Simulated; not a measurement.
**Charge transition levels of N started on a C site in diamond**

Supercell of 128 atoms (a = 10.052 Å, b = 10.052 Å, c = 10.052 Å, α = 60.00°, β = 60.00°, γ = 60.00°), the single k point (¼, ¼, ¼), the program with PAW and plane waves. Each charge state was relaxed with PBEsol; other functionals are single points on PBEsol atoms; where several starts ran, each row takes the lowest. The valence top and gap of the host come from its small cell on a dense mesh, lined up by the mean potential. Energies hold the monopole and alignment terms (assumed dielectric constant 5.7) and put the Fermi level at the host's valence top.

PBEsol (host gap 4.03 eV):

| charge | energy less that of q = +1 (eV) | moment (μB) | nearest atoms to the placed atom or the middle of the vacant sites (Å) |
| --- | --- | --- | --- |
| +1 | 0.000 | 0 (no spin) | C 1.55, C 1.55, C 1.55, C 1.55 |
| −1 | 6.280 | 0 (no spin) | C 1.44, C 1.44, C 1.45, C 2.14 |

Problem. Where do the PBEsol transition levels lie? A level (q/q′) is [E(q′) − E(q)]/(q − q′).

Solution. Among the charges computed, from the valence top: (+1/−1) at 3.14 eV, across charges that are missing here (it is a level only if those are never the lowest).

HSE06 (host gap 5.31 eV):

| charge | energy less that of q = +1 (eV) | moment (μB) | nearest atoms to the placed atom or the middle of the vacant sites (Å) |
| --- | --- | --- | --- |
| +1 | 0.000 | 0 (no spin) | C 1.55, C 1.55, C 1.55, C 1.55 |
| −1 | 7.866 | 0 (no spin) | C 1.44, C 1.44, C 1.45, C 2.14 |

Problem. Where do the HSE06 transition levels lie? A level (q/q′) is [E(q′) − E(q)]/(q − q′).

Solution. Among the charges computed, from the valence top: (+1/−1) at 3.93 eV, across charges that are missing here (it is a level only if those are never the lowest).

r²SCAN (host gap 4.37 eV):

```
charge  energy less that of q = +1 (eV)  moment (μB)  nearest atoms to the placed atom or the middle of the vacant sites (Å)
    +1                            0.000  0 (no spin)                                          C 1.55, C 1.55, C 1.55, C 1.55
    −1                            6.656  0 (no spin)                                          C 1.44, C 1.44, C 1.45, C 2.14
```

Problem. Where do the r²SCAN transition levels lie? A level (q/q′) is [E(q′) − E(q)]/(q − q′).

Solution. Among the charges computed, from the valence top: (+1/−1) at 3.33 eV, across charges that are missing here (it is a level only if those are never the lowest).

With all three functionals the +1/−1 crossing lies in the upper part of the gap. It rises from PBEsol through r²SCAN to HSE06 as the gap widens, probably because the valence top moves down relative to the defect orbital.

The structures suggest why the added electrons sit so deep. Positively charged nitrogen is isoelectronic with carbon and fits the lattice with four equal bonds of 1.55 Å. Two more electrons would have to enter C–N antibonding character, and the defect instead gives up one bond. That contact opens to 2.14 Å, while the other three shorten to 1.44–1.45 Å, as in an amine. The pair of electrons then probably resides largely on the carbon facing away from nitrogen, whose own lone pair fills the other side of the broken bond.

Neutral substitutional nitrogen is well known in diamond as a paramagnetic deep donor, so the crossing is best read as the mean of the donor and acceptor levels. It fixes neither one separately, and the donor ionisation energy cannot be taken from it.

Wall times, where recorded: PBEsol single point (3 runs, 2 to 128 atoms), 2 to 26 s each on 7 to 8 threads, plus one NVIDIA GB300 GPU for one of the runs; r2SCAN single point (6 runs, 2 to 128 atoms), 1.8 to 58 s each on 2 to 8 threads, plus one NVIDIA GB300 or H100 GPU for 3 of the runs; PBEsol relaxation (2 runs, 128 atoms), 23 to 35 s each on one NVIDIA H100 GPU, with 2 threads; HSE06 single point (6 runs, 2 to 128 atoms), 21 s to 5.2 min each on 2 to 8 threads, plus one NVIDIA GB300 or H100 GPU for 3 of the runs. They ran on 2 to 8 threads of AMD EPYC 7R13 or Arm Neoverse V2 (where recorded), plus one NVIDIA GB300 or H100 GPU for 9 of the runs. Each time covers all that its run computed. Some machines were shared with other jobs. The program was a development build.
